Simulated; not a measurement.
Theory: DFT PBE, scalar-relativistic, plane waves, PAW. Cutoff 420 eV, Γ-centred meshes of about 0.25 Å⁻¹ or finer for metals and 0.3 Å⁻¹ for insulators (2π included), Gaussian smearing. No spin polarisation.

Relaxed structures of Ge3B2C3, with energies over the first row. Coordination counts C atoms around B and Ge (those within 1.25 times the shortest such distance or 1.15 times the sum of covalent radii; a plus sign parts nearer from farther groups; the shortest distance is added where it is long for a bond; a slash parts the counts of unlike sites).

| # | form | sites | V (Å³/atom) | coordination | ΔE (meV/atom) |
| --- | --- | --- | --- | --- | --- |
| 1 | C2 | Ge 4c, 2b; B 4c; C 2b, 4c | 14.0 | Ge 1/3, B 3 | 0 |
| 2 | R3m | Ge 9b; B 3a, 3a; C 9b | 11.2 | Ge 3, B 3/3+6 from 2.8 Å | 193 |

A further structure, relaxed alike:

Space group P3m1 (No. 156). a = 3.140 Å, b = 3.140 Å, c = 10.517 Å, α = 90.00°, β = 90.00°, γ = 120.00°
```json
{"atom": "Ge", "site": "1b", "symmetry": "3m.", "x": "0.3333", "y": "0.6667", "z": "0.2502"}
{"atom": "Ge", "site": "1a", "symmetry": "3m.", "x": "0.0000", "y": "0.0000", "z": "0.5080"}
{"atom": "Ge", "site": "1a", "symmetry": "3m.", "x": "0.0000", "y": "0.0000", "z": "0.9945"}
{"atom": "B", "site": "1b", "symmetry": "3m.", "x": "0.3333", "y": "0.6667", "z": "0.7336"}
{"atom": "B", "site": "1b", "symmetry": "3m.", "x": "0.3333", "y": "0.6667", "z": "0.8951"}
{"atom": "C", "site": "1a", "symmetry": "3m.", "x": "0.0000", "y": "0.0000", "z": "0.6992"}
{"atom": "C", "site": "1a", "symmetry": "3m.", "x": "0.0000", "y": "0.0000", "z": "0.1813"}
{"atom": "C", "site": "1b", "symmetry": "3m.", "x": "0.3333", "y": "0.6667", "z": "0.4381"}
```

**Question.** Place it among the others.

**Answer.** It is the highest, 286 meV/atom above row 1, with space group P3m1 (No. 156) and 11.2 Å³/atom. The shortest distance is 1.70 Å (B–B) in this cell and 1.54 Å (B–C) in row 1. This cell holds B–B pairs (shortest 1.70 Å); in row 1 the shortest B–B distance is 2.83 Å. Ge on its first site is surrounded by 4 C at 1.95–1.98 Å; Ge on its second site is surrounded by 4 C at 1.96–2.01 Å; around B on its first site lie 1 B at 1.70 Å and 3 C at 1.85 Å; around C on its first site lie 3 B at 1.85 Å and 1 Ge at 2.01 Å; 4 more sites not described.

Even the lowest cell shown lies +0.40 eV/atom against the elements' standard structures at this level. With atoms moved at random, row 1 came back. Row 2 and the further cell had no clear such test and can be saddle points. Some candidate types were left out of the draw beforehand, so a known form may be missing.

Wall time of the runs, where recorded: PBE cell relaxation (3 runs, 8 atoms), 41 s to 2.8 min each on one thread; PBE phonon run, 22 min on 3 threads. They ran on Intel Xeon Platinum 8488C (Sapphire Rapids). Launch command of the longest: `dft run input.yaml --threads 3 --pin off --max-ram 7680MiB --backend cpu --events-out ev --progress --plain --runs-dir out`. Each time covers all that its run computed. The hosts were shared, so the times are rough. The program was a development build.
